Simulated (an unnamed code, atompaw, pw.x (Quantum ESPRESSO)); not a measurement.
# Equation-of-state test of one PAW (atompaw) potential (silicon (Si))

Si, PAW, made with atompaw 4.2.0.5 (PBEsol, scalar-relativistic). Core [Ne], reference 3s1 3p3. Waves: 3s (bound): rc 1.75 bohr; 3s channel at 3.8 Ry: rc 2.50 bohr; 3p (bound): rc 2.50 bohr; 3p channel at 0.25 Ry: rc 2.50 bohr; 3d channel at 0.45 Ry: rc 2.50 bohr; 3d channel at 2.15 Ry: rc 1.95 bohr. Local part: bessel scheme, radius 1.70 bohr. Core correction: smooth core density matched at 2.25 bohr. Augmentation charge: sinc compensation charge, radius 2.50 bohr; PAW radius 2.50 bohr; waves and projectors: custom polynom2 7 10 vanderbiltortho.

Crystal test: diamond Si in pw.x 7.5, no spin, 9³ k-points, Fermi–Dirac smearing 0.01 Ry, cutoffs 45/450 Ry. The reference is all-electron LAPW (unnamed code) with the same functional, mesh and smearing; V0 and B0 come from Birch–Murnaghan fits to the pressures at five volumes. Errors are pseudo minus all-electron; Δ is the rms difference of the E(V) curves that follow from these fits, minima aligned, over ±6 % about the mean V0. Mesh and smearing are coarse, so the numbers serve the comparison and aren't converged zero-temperature values; the lattice is a test structure that the element need not adopt.

```csv
V (Å³/atom),P all-electron (GPa),P pseudo (GPa)
19.005,5.52,6.23
19.505,2.66,3.08
20.005,0.14,0.35
20.505,-2.06,-2.02
21.005,-4.00,-4.06
```

All-electron: a0 = 5.432 Å (V0 = 20.04 Å³/atom), B0 = 93.4 GPa.

Pseudopotential: mean pressure error (GPa): +0.26; a0 (Å): 5.436; a0 error (%): +0.06; B0 error (%): +7.0; Δ (meV/atom): 1.2. The largest radius (2.50 bohr) exceeds half the bond length (2.22 bohr), so the spheres overlap, which is one possible source of error among others.

Problem. At the middle volume, how do free energy and pressure move when the wave cutoff is lowered (ecutrho held at 450 Ry)?

Solution.

```
cutoff (Ry)  shift of F (meV/atom)  shift of P (GPa)
         20                  +44.8             -0.79
         27                  +13.1             -0.08
         36                   +5.2             -0.12
```

The run at the middle volume (35 k-points, 14 iterations) took about 30 s on one core of a shared host (AMD EPYC 7R43 64-Core Processor, 256 threads, 1004 GiB, load 156).
